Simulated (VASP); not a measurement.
# HCl: convergence, self-consistent run

HCl, molecule in box, 2 atoms in the cell. R2SCAN; PAW potentials Cl, H (PBE set). VASP 6.6.1.

Wanted: energy within 1 meV/atom.

What the run is for: comparing ways to reach the ground state.

POSCAR:
```
HCl
1.0
   11.0000000000      0.0000000000      0.0000000000
    0.0000000000     10.0000000000      0.0000000000
    0.0000000000      0.0000000000     10.0000000000
Cl H
1 1
Direct
    0.5508181800      0.4842500000      0.5314800000
    0.4515454500      0.5199500000      0.4753200000
```

## Way to the ground state

| Way to the ground state | Energy less reference (meV/atom) | Time (s) |
|---|---|---|
| plain run (ALGO Normal) | 0.0 | 114 |
| PBE orbitals, then all bands at once (ALGO All, ISEARCH 1) (time of both runs) | 0.0 | 67 |
| PBE orbitals, then ALGO Normal (time of both runs) | 0.0 | 81 |
| ALGO Fast | 0.0 | 184 |
| all bands at once from scratch | 0.0 | 69 |
| PBE orbitals, then damped steps (TIME 0.2) (time of both runs) | 0.0 | 66 |
| PBE orbitals, then damped steps (TIME 0.5) (time of both runs) | 0.0 | 65 |
| linear mixing | 0.0 | 50 |
| slow linear mixing | 0.0 | 123 |
| more empty bands | 0.0 | 122 |
| kinetic-energy density not mixed (LMIXTAU F) | 0.0 | 63 |

Chosen: linear mixing, the fastest of those that stay within the tolerance.

## The input

INCAR:
```
SYSTEM = HCl
  METAGGA = R2SCAN
  ISMEAR = 0
  SIGMA = 0.03
  LWAVE = .FALSE.
  LCHARG = .FALSE.
  ISIF = 0
  NELM = 100
  ALGO = Normal
  PREC = Accurate
  LASPH = .TRUE.
  LREAL = .FALSE.
  EDIFF = 1E-6
  GGA_COMPAT = .FALSE.
  ENCUT = 440
  EFERMI = MIDGAP
  NELMDL = -8
  LMIXTAU = .TRUE.
  AMIX = 0.2
  BMIX = 1E-4
```

KPOINTS:
```
k-points
0
Gamma
  1 1 1
```

Commands:
```
cat potpaw_PBE.64/Cl/POTCAR potpaw_PBE.64/H/POTCAR > POTCAR
mpirun -np 1 vasp_gam > vasp.out
```

The chosen input took VASP 6.6.1 50 s on 1 core (Intel Xeon 6975P-C (Granite Rapids)), a shared host.
